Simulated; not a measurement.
## Cu started on an In site in bixbyite In2O3, 80 atoms, charge +1 (first site at 0.534, 0.500, 0.250 in fractions of the cell)

All numbers come from an electronic-structure code (PAW, plane waves, no spin–orbit coupling) at the single k point (¼, ¼, ¼) without its symmetry partners. The atoms were relaxed with PBEsol in a fixed cell; other functionals are single points on those atoms unless said otherwise. The valence top and gap of the host come from its small cell on a dense mesh, with the band extrema sought between the mesh points, lined up by the mean potential, PBEsol gap 1.04 eV, HSE06 gap 2.59 eV. The charge correction uses an assumed dielectric constant of 9.

Cell: a = 10.161 Å, b = 10.161 Å, c = 10.161 Å, α = 90.00°, β = 90.00°, γ = 90.00°.

Nearest atoms after relaxation, from the placed atom (for vacancies from the middle of the vacant sites): O at 1.91 Å, O at 1.91 Å, O at 1.99 Å, O at 1.99 Å, O at 2.21 Å, O at 2.21 Å, In at 3.31 Å, In at 3.31 Å.

Chemical potentials μ are those of reference phases of the elements at zero temperature by the same functional (the usual solids, diamond for C, grey Sn, and the molecules H2, N2, O2, F2, Cl2, Br2 and S8).

| functional | E(defect) − E(host) − Σ nμ + q·E_VBM (eV) | monopole (eV) | alignment (eV) | formation energy at E_F = VBM (eV) | moment (μB) | wall time, shared host |
| --- | --- | --- | --- | --- | --- | --- |
| PBEsol | 3.63 | 0.22 | -0.10 | 3.75 | 1.0 | 15 s on NVIDIA H100 (relaxation) |
| HSE06 | 3.80 | 0.22 | -0.08 | 3.94 | 1.0 | 96 s on NVIDIA H100 |

(1) How does the monopole term follow by hand for this cubic cell?

HSE06 one-electron levels near the gap (the ten most localised at most), from the host's valence top, not corrected for the charge's images:

```tsv
level (eV)	spin	filling	atoms sharing it	element of the atom with most weight
-0.16	down	1.00	35.5	spread
-0.15	up	1.00	34.3	spread
-0.14	up	1.00	31.4	spread
-0.14	down	1.00	34.0	spread
-0.08	up	1.00	33.9	spread
-0.04	up	1.00	36.1	spread
0.02	down	1.00	22.5	O
1.39	up	0.00	5.8	Cu
1.43	down	0.00	5.5	Cu
2.00	down	0.00	4.5	Cu
```

PBEsol tends to spread a hole over several anions where a hybrid would trap it on one, and single points on PBEsol atoms lack that distortion.

All elements are taken at their own reference at once; growth conditions shift these energies, within the limits that competing phases set.

One k point and a cell of this size can leave errors of several tenths of an eV in such numbers.

Answers

(1) q²·α·e²/(4πε₀)/(2εL) with the Madelung constant α = 2.837 and e²/4πε₀ = 14.40 eV·Å: 1 × 2.837 × 14.40 / (2 × 9 × 10.161) = 0.22 eV.

The three empty levels in the gap, one spin-up and two spin-down, account for the moment of 1.0 μB. Relative to a closed Cu⁺ 3d shell they amount to three holes, formally low-spin d⁷ Cu(IV). That label probably overstates the charge on copper: its 3d shell lies close in energy to O 2p, and each empty state is shared by about five atoms, as expected for antibonding Cu–O orbitals with much ligand-hole character. The holes therefore belong to copper and its oxygen neighbours rather than to a spread-out valence-band state. The short Cu–O distances of 1.91 and 1.99 Å fit this strong covalency, while the contacts at 2.21 Å are weak.

Since the formation energy of a positive defect rises with the Fermi level, this state becomes less favourable towards the n-type conditions usual for In2O3, where the empty levels would be expected to capture electrons. Without the other charge states, the calculation establishes neither a donor level nor a Fermi-level range in which +1 is stable.
